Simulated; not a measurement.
**Calculated gradients around a point defect for LiF with an F vacancy**

Defect: an F vacancy, cell charge +1, 53 atoms; a supercell of LiF (rock salt type, Fm-3m) built from a COD entry, with the ions relaxed around the defect (PBE).

Space group Fm-3m (No. 225); a = 12.0840 Å.

```
site  Wyckoff  site symmetry       x       y       z
 Li1      32f            .3m  0.3331  0.8331  0.8331
 Li2      24e           4m.m  0.5000  0.0000  0.8168
 Li6      48h           m.m2  0.8335  0.1665  0.0000
Li27       4a           m-3m  0.0000  0.5000  0.5000
 F28      48i           m.m2  0.6631  0.1631  0.0000
 F31      32f            .3m  0.8337  0.1663  0.1663
 F41      24e           4m.m  0.0000  0.5000  0.3355
```

One atom of each set is listed; the run and its k-mesh use a cell of 53 atoms with edges of 8.54, 8.54, 8.54 Å.

The vacancy sits at fractional position (0.5000, 0.0000, 0.0000).

The numbers come from a DFT calculation (r2SCAN, plane waves and PAW, scalar-relativistic, 500 eV cutoff, Γ-centred 3×3×3 k-points, Fermi–Dirac smearing 0.01 eV, cell charge +1).

C_Q = eQV_zz/h, which is 24.18 MHz for Q = 1 b and V_zz = 10²¹ V/m²; η = (V_xx − V_yy)/V_zz.

Moments used: Q(7Li) = -40.10 mb. A dash for C_Q marks nuclei without such a moment.

Q: What gradients do the nuclei at and around the defect feel?

A: The run is not spin-polarised.

| site | atoms alike | distance (Å) | V_zz (10²¹ V/m²) | η | C_Q (MHz) |
| --- | --- | --- | --- | --- | --- |
| Li2 | 6 | 2.21 | 0.13 | 0.00 | -0.126 |
| F28 | 12 | 2.79 | -0.96 | 0.80 | – |
| Li1 | 8 | 3.49 | -0.019 | 0.00 | 0.018 |
| F41 | 6 | 4.05 | -0.17 | 0.00 | – |
| Li6 | 12 | 4.50 | -0.038 | 0.67 | 0.037 |
| F31 | 8 | 4.93 | -0.27 | 0.00 | – |
| Li27 | 1 | 6.04 | 0.00 | – | 0 |

In the pure host every site is cubic and has no gradient, so all of these come from the defect and its images; values under about 0.05 can also be noise of the relaxation.

The defect repeats with the cell of 53 atoms, so it feels its images. Li6, F31 and Li27 lie about as near to a second image as to the first, so V_zz and η there (zeros too) aren't those beside a lone defect. A uniform background compensates the cell's charge. With these PAW files V_zz is typically within 2 to 3 % of all-electron values, but misses above 10 % occur on Li.

The run behind this (53 atoms in its input) took 2.1 min (wall time) on one thread of Arm Neoverse V1. Launch command: `dft run input.yaml --threads 1 --pin off --max-ram 3072MiB --backend cpu --events-out ev --progress --plain --runs-dir out`. The machine was shared, and the program was a development build.
